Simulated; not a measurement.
Relaxing sodium (fcc)

Method: DFT, r2SCAN, plane waves (500 eV) with PAW, scalar-relativistic. The PAW files were generated under PBE, with cores re-solved for the functional.

k-point mesh 10×10×10, Fermi-Dirac smearing 0.1 eV, no spin polarisation. Cell and atoms relax.

Starting structure:

```
Na
1.0
     0.00000    2.66158    2.66158
     2.66158    0.00000    2.66158
     2.66158    2.66158    0.00000
Na
1
Direct
  0.00000 0.00000 0.00000
```

The pressure at the start is 0.0 GPa. By how much does the volume change?

From 37.71 to 37.71 Å³ per atom, 0.0 %. The final cell has a = 5.323 Å.

How much energy does the relaxation gain?

0.0 meV per atom.

Cost: the r2SCAN relaxation behind this took 8 s of wall time on one thread of Intel Xeon Platinum 8259CL (Skylake/Cascade Lake). The host was shared with other jobs. The program was a development build.
